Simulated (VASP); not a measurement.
YS under changes of volume

One of the cells (29.229 Å³/atom); the others are scaled copies at fixed shape and fractional positions:

```
Y S
1.0
     0.00000    3.08038    3.08038
     3.08038    0.00000    3.08038
     3.08038    3.08038    0.00000
Y S
1 1
Direct
  0.50000 0.50000 0.50000
  0.75000 0.75000 0.75000
```

The cell was built by a generator and needn't be a form met in nature.

* Program: VASP 6.6.1
* Functional: PBE
* Potentials or basis: VASP PAW PBE potentials, release 64 (Y_sv, S)
* Cutoff: 520 eV
* k mesh: 8 × 8 × 8
* Occupations: fermi-dirac, width 0.05 eV
* Spin: no spin polarisation

```csv
volume (Å³/atom),energy over the lowest point (meV/atom),pressure (GPa)
26.936,18.81,4.2
27.509,6.70,2.6
28.083,0.00,1.2
29.229,0.53,-1.2
29.802,?,?
30.375,16.30,-3.1
```

Question: What does the run at 29.802 Å³/atom give?

Answer: Energy over the lowest point 6.71 meV/atom; pressure -2.2 GPa.

Worked out: A Birch-Murnaghan fit of order 3 (a polynomial in V^(-2/3)) to the other rows has its minimum at 28.61 Å³/atom with B0 = V·E''(V) = 60 GPa and B' = 4.9. It gives 6.73 meV/atom at 29.802 Å³/atom, against the run's 6.71, and -dE/dV = -2.2 GPa, against -2.2.

Energies are extrapolated to zero smearing.

Timing: 6 timed runs behind this (PBE equation of state; inputs of 2 atoms) took 26 to 38 s of wall time each (median 29 s), on one MPI rank of Intel Xeon Platinum 8488C (Sapphire Rapids). Launch command: `mpirun -np 1 vasp_std > vasp.out`. The hosts were shared, so the times are rough.
